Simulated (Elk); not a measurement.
## A metal with nuclear charge 19.46 (K–Ca)

In a virtual crystal each site holds one averaged atom with a fractional nuclear charge, a model of a random alloy or of doping without local disorder.

Elk 11.2.3 (with local patches), all-electron APW+lo, PBE, scalar-relativistic bands, R·Kmax = 7.5, lmax = 8, energies extrapolated to zero smearing, Fermi–Dirac smearing of 0.054 eV, spheres of 2.60 bohr, meshes bcc 11×11×11, fcc 11×11×11, hcp 10×10×6; all structures at 55.67 Å³/atom, hcp at c/a = 1.62. For eight real non-magnetic metals such differences agreed with a second LAPW code within 2 meV/atom on the same meshes, but the meshes themselves leave up to 10 meV/atom. N(EF) comes from the interpolated density of states. The volume was set, not relaxed.

| structure | E − E(bcc, no spin) (meV/atom) | N(EF), interpolated DOS (states/eV/atom) |
| --- | --- | --- |
| bcc | 0.0 | ? |
| fcc | 1.0 | 0.92 |
| hcp | 3.2 | 0.91 |

What belongs in the row "bcc", column "N(EF), interpolated DOS (states/eV/atom)"?

0.88.

Timing: 3 timed runs behind this took 9.5 to 30 s of wall time each, on one thread of Arm Neoverse V1. Launch command: `OMP_NUM_THREADS=1 elk`. The hosts were shared with other jobs.
